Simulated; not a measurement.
Level of theory: DFT PBE, scalar-relativistic, plane waves, PAW. All cells share a 420 eV cutoff and Γ-centred k meshes spaced about 0.3 Å⁻¹ or finer (0.25 for metals, 2π included). No spin polarisation in the final relaxations.

These are static total energies at zero pressure. All come from trial cells, and lower structures may exist.

Question: Which of these relaxed structures of Mg₃Ge₃N₂ is the lowest in energy?
A.

Space group R-3m:H (No. 166). a = 3.233 Å, b = 3.233 Å, c = 41.585 Å, α = 90.00°, β = 90.00°, γ = 120.00°
| atom | site | symmetry | x | y | z |
| --- | --- | --- | --- | --- | --- |
| Mg | 6c | 3m | 0.0000 | 0.0000 | 0.7196 |
| Mg | 3a | -3m | 0.0000 | 0.0000 | 0.0000 |
| Ge | 6c | 3m | 0.0000 | 0.0000 | 0.8826 |
| Ge | 3b | -3m | 0.6667 | 0.3333 | 0.8333 |
| N | 6c | 3m | 0.6667 | 0.3333 | 0.6992 |

B.

Space group P4/mmm (No. 123). a = 3.131 Å, b = 3.131 Å, c = 12.510 Å, α = 90.00°, β = 90.00°, γ = 90.00°
| atom | site | symmetry | x | y | z |
| --- | --- | --- | --- | --- | --- |
| Mg | 2h | 4mm | 0.5000 | 0.5000 | 0.6695 |
| Mg | 1b | 4/mmm | 0.0000 | 0.0000 | 0.5000 |
| Ge | 1c | 4/mmm | 0.5000 | 0.5000 | 0.0000 |
| Ge | 2g | 4mm | 0.0000 | 0.0000 | 0.1651 |
| N | 2g | 4mm | 0.0000 | 0.0000 | 0.6784 |

Answer: A. It has space group R-3m (No. 166); the next, B, with space group P4/mmm (No. 123), lies 69 meV/atom higher. Counting Ge or N atoms around Mg (for each partner element, those within 1.25 times its shortest distance or 1.15 times the sum of covalent radii, where it is the nearest in units of that sum or under 1.3; a plus sign parts groups by distance over the sum of covalent radii; a slash parts the counts of unlike sites), the lowest has Mg 3+3/6 and the next has Mg 2/8.

Cells relaxed within their symmetry can be saddle points. Some candidate types were left out of the draw beforehand, so a known form may be missing.

Cost: 4 of the runs behind this (PBE cell relaxation; inputs of 8 atoms) took 2.3 to 10 min of wall time each, on one thread of Intel Xeon at 2.5 GHz (Skylake/Cascade Lake). Launch command: `dft run input.yaml --threads 1 --pin off --max-ram 2560MiB --backend cpu --events-out ev --progress --plain --runs-dir out`. The hosts were shared, and the program was a development build.
